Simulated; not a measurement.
**Settings compared: MnS**

input.yaml:

```yaml
crystal:
  lattice:
    - [5.3383814, 2.6691907, 2.6691907]
    - [2.6691907, 5.3383814, 2.6691907]
    - [2.6691907, 2.6691907, 5.3383814]
  atoms:
    - { symbol: Mn, position: [0.0, 0.0, 0.0], spin: 4.6 }
    - { symbol: Mn, position: [0.5, 0.5, 0.5], spin: -4.6 }
    - { symbol: S, position: [0.25, 0.25, 0.25] }
    - { symbol: S, position: [0.75, 0.75, 0.75] }
kpoints:
  mp_grid: { grid: [6, 6, 6], shift: [0, 0, 0] }
magnetization:
  spin_polarized: true
scf:
  occupations: { method: fermi_dirac }
hamiltonian:
  pseudopotentials: { kind: paw }
  xc: r2scan
  hubbard:
    projectors: all-electron-ortho-atomic
    sites: [{ species: Mn, l: d, u_eff: 3.68 }]
basis:
  ecutwfc: 500
output:
  forces: true
  stress: true
  eigenvalues: true
```

Run with:

```bash
dft run input.yaml --threads 1 --pin off --max-ram 2560MiB --backend cpu --events-out ev --progress --plain --runs-dir out
```

Origin of the cell: a known structure type with other elements, at an estimated volume, so it need not be a known compound.

The smearing width isn't typed, so it takes its default of 0.1 eV.

Output of this run (shortened):

```
basis.fft_grid_basis auto: the FFT boxes are laid along the combinations [[1, 0, -1], [0, 1, -1], [0, 0, 1]] of the cell's own vectors, 3.775, 3.775 and 6.538 Å long. The dense box has 30×30×48 points. […]
Mn: projections on atomic orbitals take those of the free atom [Ne] 3s2 3p6 3d5 4s2, of charge +0.00 (hamiltonian.pseudopotentials.projection_atoms); the dataset's partial waves leave at most […]
S: projections on atomic orbitals take those of the free atom [Ne] 3s2 3p4, of charge +0.00 (hamiltonian.pseudopotentials.projection_atoms); the dataset's partial waves leave at most 1.6e-7 o […]
Pseudopotentials: kind: paw
Pseudopotential: Mn, paw, valence charge 15, recommended cutoff 500 eV (meta_gga), Mn.paw
Pseudopotential: S, paw, valence charge 6, recommended cutoff 500 eV (meta_gga), S.paw
Functional definition: r2SCAN
  exchange = r2scan_x(k0 = k0, k1 = k1, a1 = a1)
  correlation = r2scan_c
Crystal: 4 atoms, lattice volume = 76.067 Å³
Basis set: ecut = 500 eV, 1901 PW (Γ), FFT grids on a1−a3, a2−a3, a3, exchange–correlation on 120×120×192 points (64 copies of the dense FFT grid, shifted against one another)
[… 13 lines left out …]
Starting moments: Σ|m| = 9.2 μB on 2 of 4 sites
Starting magnetic order: antiferromagnet; a translation exchanges its spin sublattices: spin-degenerate at every k-point
Functional: x = r2scan, c = r2scan; τ floored in thin density (d = 2e-4 eV/Å³)
SCF iter   1: F=—  HF=-9621.192536 eV  Δρ=4.68e-2  dr2=3.40e0  dr2_τ=4.49e-2  dr2_m=4.53e-1  M=0.000 μB ∫|m|=9.489 μB
SCF iter   2: F=—  HF=-9621.606551 eV  Δρ=1.99e-2  dr2=8.50e-1  dr2_τ=1.95e-2  dr2_m=2.68e-2  M=0.000 μB ∫|m|=9.546 μB  defer=28  κ⁻¹=1.0e0(r=1)
SCF iter   3: F=—  HF=-9622.118322 eV  Δρ=7.26e-3  dr2=1.19e-1  dr2_τ=3.63e-3  dr2_m=3.81e-3  M=0.000 μB ∫|m|=9.603 μB  defer=28  κ⁻¹=6.3e-3(r=2)
SCF iter   4: F=—  HF=-9622.471389 eV  Δρ=3.19e-3  dr2=1.90e-2  dr2_τ=3.47e-4  dr2_m=1.01e-3  M=0.000 μB ∫|m|=9.639 μB  defer=85  κ⁻¹=1.4e-5(r=3)
SCF iter   5: F=—  HF=-9622.610048 eV  Δρ=3.36e-3  dr2=1.51e-2  dr2_τ=1.37e-4  dr2_m=1.16e-3  M=0.000 μB ∫|m|=9.650 μB  defer=85
[… 2 lines left out …]
SCF iter   8: F=—  HF=-9622.700927 eV  Δρ=4.39e-4  dr2=3.19e-5  dr2_τ=8.30e-6  dr2_m=1.18e-4  M=0.000 μB ∫|m|=9.658 μB  defer=87  κ⁻¹=5.1e-3(r=3)
SCF iter   9: F=—  HF=-9622.704730 eV  Δρ=1.89e-4  dr2=6.55e-6  dr2_τ=1.33e-6  dr2_m=2.20e-5  M=0.000 μB ∫|m|=9.661 μB  defer=87  κ⁻¹=2.3e-4(r=4)
SCF iter  10: F=—  HF=-9622.704859 eV  Δρ=2.78e-5  dr2=1.98e-7  dr2_τ=1.94e-8  dr2_m=4.73e-7  M=0.000 μB ∫|m|=9.661 μB  defer=87  κ⁻¹=1.2e-5(r=5)
SCF iter  11: F=—  HF=-9622.704862 eV  Δρ=1.22e-5  dr2=8.09e-8  dr2_τ=1.08e-8  dr2_m=7.29e-8  M=0.000 μB ∫|m|=9.661 μB  κ⁻¹=2.9e-6(r=6)
SCF iter  12: F=-9622.704862 eV  HF=-9622.704862 eV  Δρ=4.33e-6  dr2=1.28e-8  dr2_τ=9.60e-10  dr2_m=9.05e-9  M=0.000 μB ∫|m|=9.661 μB
SCF 1 converged in 12 iterations: F = -9622.704862 eV  dr2 = 1.28e-8
this state was not tested for a lower state beside it, because the mixer in use, unlike msr1, does not test its closes by its own steps (another_mixer; see scf.mixing.algorithm and scf.lower_state_search)
SCF converged after 12 iterations
Magnetization: 0.0000 μB (21.0000 up, 21.0000 down)
Absolute magnetization: 9.6626 μB (∫|ρ↑−ρ↓|, with the PAW one-centre terms)
Spin contamination: 4.9760 ħ² per cell (⟨S²⟩ above its minimum at these occupations)
Per-site moments (μB) at R_I (Å): [(4.559440, 1.101041), (-4.559440, 1.101041), (6.135e-16, 1.101041), (-5.282e-16, 1.101041)]
Free energy (F): -9622.704862 eV
Harris-Foulkes:  -9622.704862 eV  (|F-HF|=4.88e-8)
Internal energy: -9622.704862 eV  (E = F + TS)
E sigma→0 (E₀):  -9622.704862 eV
Entropy (-TS):   -0.000000 eV (-0.000 meV/atom)
Fermi energy:    9.546598 eV
--- Per-component energies (eV) ---
  E_band       = -702.177125
  E_kinetic    = 806.742640
  E_local      = -5053.204239  (includes V_loc(G=0)·N_el)
  E_nonlocal   = 569.016869
  E_hartree    = 2065.316312
  E_xc         = -396.145694
  E_vxc        = -501.008066  (∫ρ·V_xc dr)
  E_hubbard    = 0.868811  (on-site DFT+U / exact-exchange correction)
  E_vhub       = -17.468373  (the Hubbard potential's part of the band-sum identity)
  E_paw        = -3857.599999  (= ΣΔE_a)
  E_vpaw       = -666.886115  (= ΣTr[D̂ρ^β])
  E_aug_tail   = -0.000007  (compensation charges beyond the density's cutoff)
  E_vtau       = 29.993755  (kinetic-family band-sum trace: ∫τ·v_τ [+ j·A + Jᵃ·Aᵃ] dr)
[… 6 lines left out …]
  atom   1  Mn    -0.000000    -0.000000    -0.000000
  atom   2  Mn     0.000000     0.000000     0.000000
  atom   3  S      0.000000     0.000000     0.000000
  atom   4  S     -0.000000    -0.000000    -0.000000
  max |Σ_I F_I| component: 0.0 eV/Å
--- Stress (GPa, compression-positive) ---
       -2.870792      -0.128284      -0.128284
       -0.128284      -2.870792      -0.128284
       -0.128284      -0.128284      -2.870792
  P = ⅓ Tr σ = -2.8708 GPa (-28.708 kbar)
Occupation matrices written to <dir>
```

The same input was run again with these changes:

1. `scf.lower_state_search` default → full; `scf.eigensolver.kind` default → davidson; `basis.precision` default → f64
2. `accuracy` default → high
3. `scf.lower_state_search` default → standard; `scf.occupations.method` fermi_dirac → cold; `scf.occupations.width` default → 0.1
4. `magnetization` { spin_polarized: true } → { spin_polarized: true, initial_magnetization: 1 }; `scf.max_iter` default → 75; typed moments: Mn1 4.6, Mn2 -4.6

```csv
run,end,SCF iterations,P (GPa),max force component (eV/Å),moment (μB),ΔE(σ→0) (meV/atom)
base,converged,12,-2.87,0.000,0.00,0
1,converged,16,-2.87,0.000,0.00,0.00
2,converged,16,-2.87,0.000,0.00,0.00
3,converged,11,-2.87,0.000,0.00,0.00
4,converged,13,-2.87,0.000,0.00,0.00
```

Energies are compared only where functional, datasets, charge and starting cell are the same.

Caveats of the base run: one start, so the magnetic state may not be the lowest.

Time of the base run: 12 s on 1 thread of Intel(R) Xeon(R) 6975P-C (Granite Rapids), with other jobs on the host, peak memory 0.81 GiB, from the program's own first density.
